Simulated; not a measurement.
**Energy ranking of Si3F structures**

These are results of DFT PBE, scalar-relativistic, plane waves, PAW, not measurements. Settings: cutoff 420 eV, Γ-centred meshes spaced at most about 0.3 Å⁻¹, and about 0.25 Å⁻¹ or finer for metals (2π included), Gaussian smearing. No spin polarisation.

Energies over the elements count from the elements' standard structures at the same level (F₂ as a molecule), with no fitted energy shifts.

These are static total energies at zero pressure. The comparison covers the computed candidates alone. For metals, differences of a few meV/atom aren't resolved. In Fm-3m, Im-3m, P4/mmm, Pm-3m at 14.1 Å³/atom, Pm-3m at 21.5 Å³/atom an odd number of electrons in the primitive cell allows no gap without spin; a larger cell or a magnetic state could open one.

Invented guesses were relaxed alike, and ends that match in structure were merged. ΔE counts from the first row. Coordination counts Si atoms around F (those within 1.25 times the shortest such distance or 1.15 times the sum of covalent radii, 1.27 where that leaves under three; a plus sign parts nearer from farther groups; the shortest distance is added where it exceeds 1.18 times the sum of covalent radii). The ends were matched against large subsets of the Crystallography Open Database and the Materials Project, so a missing match doesn't prove that a structure is unreported.

| # | reached from | type and space group | atoms | Å³/atom | coordination | ΔE (meV/atom) | gap on mesh (eV) | in databases |
| --- | --- | --- | --- | --- | --- | --- | --- | --- |
| 1 | LaH3 type (Fm-3m) | BiF3 (D0_3), Fm-3m (No. 225) | 4 | 13.4 | F 8+6 from 2.6 Å | 0 | 0.00 | no match |
| 2 | random cell | Im-3m (No. 229) | 4 | 14.9 | F 6 from 2.5 Å | 50 | 0.00 | no match |
| 3 | Fe3Pt type (P4/mmm) | P4/mmm (No. 123) | 4 | 14.0 | F 8+4 from 2.7 Å | 176 | 0.00 | no match |
| 4 | RuBr3 type (P6_3/mcm) | P6_3/mcm (No. 193) | 8 | 14.0 | F 6 from 2.5 Å | 189 | 0.00 | no match |
| 5 | anti-LaBr3 type (P6_3/m), changed on relaxing | P6_3/mmc (No. 194) | 8 | 14.2 | F 6+6 from 2.4 Å | 189 | 0.00 | no match |
| 6 | PrPd3 type (Pm-3m) | Pm-3m (No. 221) | 4 | 14.1 | F 12 from 2.7 Å | 313 | 0.00 | no match |
| 7 | anti-ReO3 type (Pm-3m) | anti-ReO3, Pm-3m (No. 221) | 4 | 21.5 | F 6 from 2.2 Å | 1029 | 0.00 | no match |

The lowest: Space group Fm-3m (No. 225), cubic, a = 5.987 Å. Si on a site of symmetry m-3m has 8 Si at 2.59 Å and 6 F at 2.99 Å; Si on a site of symmetry -43m is surrounded by 4 F at 2.59 Å, 4 Si at 2.59 Å and 6 Si at 2.99 Å; F is surrounded by 8 Si at 2.59 Å and 6 Si at 2.99 Å (long against covalent radii, as for large ions). Its energy over the elements is −0.18 eV/atom. Whether it is stable depends on the other phases of the system, which aren't compared here. An observed structure of this formula, if there is one, may be missing.

```
Si F
1.0
     0.00000    2.99329    2.99329
     2.99329    0.00000    2.99329
     2.99329    2.99329    0.00000
Si F
3 1
Direct
  0.50000 0.50000 0.50000
  0.75000 0.75000 0.75000
  0.25000 0.25000 0.25000
  0.00000 0.00000 0.00000
```

The second: Space group Im-3m (No. 229), cubic, a = 4.926 Å. Around Si lie 2 F at 2.46 Å and 4 Si at 2.46 Å; F is surrounded by 6 Si at 2.46 Å (long against covalent radii, as for large ions). Counting Si atoms around F, the first has F 8+6 from 2.6 Å and the second has F 6 from 2.5 Å. The second holds Si–Si bonds in all directions (shortest 2.46 Å); in the first the shortest Si–Si distance is 2.59 Å, near bonding range too. Cells relaxed within their symmetry can be saddle points.

```
Si F
1.0
    -2.46317    2.46317    2.46317
     2.46317   -2.46317    2.46317
     2.46317    2.46317   -2.46317
Si F
3 1
Direct
  0.00000 0.50000 0.50000
  0.50000 0.00000 0.50000
  0.50000 0.50000 0.00000
  0.00000 0.00000 0.00000
```

Some candidate types were left out of the draw beforehand, so a known form may be missing.
